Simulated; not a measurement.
**Pressure against volume in GeIrPt6**

The cell was found from a proposed guess, not taken from experiment.

Theory: DFT PBE, scalar-relativistic, plane waves, PAW. Plane waves to 420 eV, an 8×8×8 mesh through Γ for the 8-atom cell and 0.10 eV Gaussian smearing; no spin polarisation.

Space group Fm-3m (No. 225). a = 7.911 Å, b = 7.911 Å, c = 7.911 Å, α = 90.00°, β = 90.00°, γ = 90.00°
| atom | site | symmetry | x | y | z |
| --- | --- | --- | --- | --- | --- |
| Ge | 4a | m-3m | 0.0000 | 0.0000 | 0.0000 |
| Ir | 4b | m-3m | 0.5000 | 0.0000 | 0.0000 |
| Pt | 24d | m.mm | 0.0000 | 0.7500 | 0.7500 |

The cell was set to several volumes, with shape and atoms relaxed at each where symmetry leaves them free. Pressure is positive in compression, and energies count from the lowest row. No row has a gap on its mesh.

| row | V (Å³/atom) | P (GPa) | ΔE (meV/atom) |
| --- | --- | --- | --- |
| 1 | 13.616 | 42.73 | 216.0 |
| 2 | 14.080 | ? | ? |
| 3 | 14.544 | 17.35 | 46.8 |
| 4 | 15.008 | 7.85 | 10.9 |
| 5 | 15.473 | 0.00 | 0.0 |
| 6 | 15.937 | -6.48 | 9.8 |
| 7 | 16.401 | -11.81 | 36.7 |
| 8 | 17.020 | -17.45 | 93.9 |

Problem. Find B = −V·ΔP/ΔV from rows 4 and 6 and from rows 1 and 3, and from the two its slope B′ and its value B0 at zero pressure.

Solution. Rows 4 and 6 give −(15.008 + 15.937)/2 × (-6.48 − (7.85))/(15.937 − 15.008) = 238.7 GPa at a mean pressure of 0.68 GPa. Rows 1 and 3 give −(13.616 + 14.544)/2 × (17.35 − (42.73))/(14.544 − 13.616) = 385.1 GPa at a mean pressure of 30.04 GPa. So B′ = (385.1 − 238.7)/(30.04 − (0.68)) = 4.99 and B0 = 238.7 − 4.99 × (0.68) = 235.3 GPa. A third-order Birch–Murnaghan fit to all the energies gives B0 = 237.4 GPa and B′ = 5.4.

Problem. Estimate the pressure and energy of row 2.

Solution. From row 5, V0 = 15.473 × (1 + (0.00)/235.3) = 15.473 Å³/atom. Murnaghan's form P = (B0/B′)·[(V0/V)^B′ − 1] gives (235.3/4.99) × [(15.473/14.080)^4.99 − 1] = 28.35 GPa; the computed pressure is 28.84 GPa, so the estimate is off by -0.49 GPa. The work of compression from row 3, with the mean of the two pressures, gives ΔE = 46.8 + (28.35 + 17.35)/2 × (14.544 − 14.080)/160.2 × 1000 = 113.0 meV/atom (1 eV/Å³ = 160.2 GPa); the computed value is 113.0 meV/atom.

Spin–orbit coupling, which can matter for Ir and Pt, is left out. All volumes keep the k mesh of the relaxed cell. A later test with randomly moved atoms came back to the same energy, though modes that don't fit the test's cell weren't probed.

Wall times with 8 atoms in the input, where recorded: PBE single point (7 runs), 16 to 22 s each; PBE cell relaxation (2 runs), 13 to 74 s each. They ran on one thread of Arm Neoverse V1. Launch command: `dft run input.yaml --threads 1 --pin off --max-ram 2560MiB --backend cpu --events-out ev --progress --plain --runs-dir out`. Each time covers all that its run computed. The hosts were shared, and the program was a development build.
